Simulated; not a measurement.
# Density of states of TlF

```
Tl F
1.0
     0.00000    3.07896    3.07896
     3.07896    0.00000    3.07896
     3.07896    3.07896    0.00000
Tl F
1 1
Cartesian
  0.0000 0.0000 0.0000
  1.5395 1.5395 1.5395
```

The cell was built from the zincblende type and relaxed in the same program, and has space group F-43m; it needn't be a known or the stable phase.

No spin–orbit coupling, which matters for the heavy atoms here.

Theory: DFT, PBE, all-electron LAPW, scalar-relativistic.

Sampling and basis: a Γ-centred 13×13×13 k mesh, Fermi–Dirac smearing of 0.05 eV, basis error target 0.5 meV/atom, no spin polarisation.

States per eV and cell, averaged over 0.6 eV, from -9.3 to 5.5 eV, with energies (bin centres) from the valence-band top; empty bins are left out. The partial columns, the largest 5 alone, are projections on Löwdin-orthogonalised atomic shells (those that the program's projection atoms carry: the occupied ones and, for some elements, an empty d or f shell; other empty shells have no column), summed over atoms of an element. Weights on diffuse s and p shells depend on that basis and aren't pure angular character.

```tsv
E (eV)	total	Tl 5d	F 2p	Tl 6p	Tl 6s	F 2s
-9.1	16.67	16.57	0.08	0.01	0.00	0.01
-4.3	2.28	0.01	0.89	0.06	1.31	0.01
-3.7	1.05	0.01	0.28	0.09	0.66	0.02
-2.5	2.31	0.02	2.01	0.26	0.01	0.00
-1.9	4.42	0.05	4.08	0.25	0.01	0.00
-1.3	0.49	0.00	0.36	0.04	0.09	0.01
-0.7	1.33	0.00	0.79	0.10	0.43	0.01
-0.1	1.44	0.00	0.83	0.04	0.57	0.01
3.5	0.65	0.00	0.05	0.55	0.01	0.02
4.1	1.99	0.00	0.18	1.62	0.09	0.04
4.7	0.42	0.00	0.02	0.32	0.06	0.01
5.3	0.99	0.00	0.04	0.85	0.04	0.03
```

(1) Which of the resolved shells contributes most in the top eV of the valence band?

(2) Where is the centre of the filled Tl 5d states between -12 eV and the top of the filled states?

## Answers

(1) F 2p, with 58 % of all states there; Tl 6s follows with 36 %.

(2) -9.07 eV from the valence-band top.

Cost: the run behind this (2 atoms in its input) took 54 s of wall time on one thread (processor not recorded). The program was a development build.
